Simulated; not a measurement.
The cell is Cd2SeS as one 4-atom ordering (P4/mmm) on the rocksalt lattice; cell and atoms were relaxed with r2SCAN. It is tetragonal, P4/mmm (No. 123); conventional cell a = 3.944 Å, c = 5.568 Å, 21.65 Å³ an atom. Around S lie 6 Cd at 2.78–2.79 Å; around Cd lie 2 S at 2.78 Å and 4 Se at 2.79 Å; around Se lie 6 Cd at 2.78–2.79 Å; around Cd lie 2 Se at 2.78 Å and 4 S at 2.79 Å.

The questions ask for values computed with a plane-wave code on this geometry. All values are calculated for a non-magnetic cell, which may be hypothetical.

Given (6×6×6 mesh): PBE gives no gap: the lowest nominally empty band dips 0.35 eV below the top of the last filled one (its bottom at M, the top at R), so the cell is a metal or semimetal at this level.

Question: Estimate the gap with PBE+SOC on 6×6×6.

Answer: PBE+SOC gives no gap: the lowest nominally empty band dips 0.41 eV below the top of the last filled one (its bottom at M, the top at R), so the cell is a metal or semimetal at this level.

Question: Estimate the gap with r2SCAN on 6×6×6.

Answer: With r2SCAN the valence top lies at R and the conduction bottom at M, 0.12 eV higher; the smallest vertical gap, at Γ, is 1.08 eV.

Question: Roughly how does the cost of the PBE+SOC run (6×6×6) compare with r2SCAN's (6×6×6)?

Answer: About 3 times as much (120 core-seconds against 40 core-seconds, on a shared machine).

Only the levels marked +SOC include spin-orbit coupling.
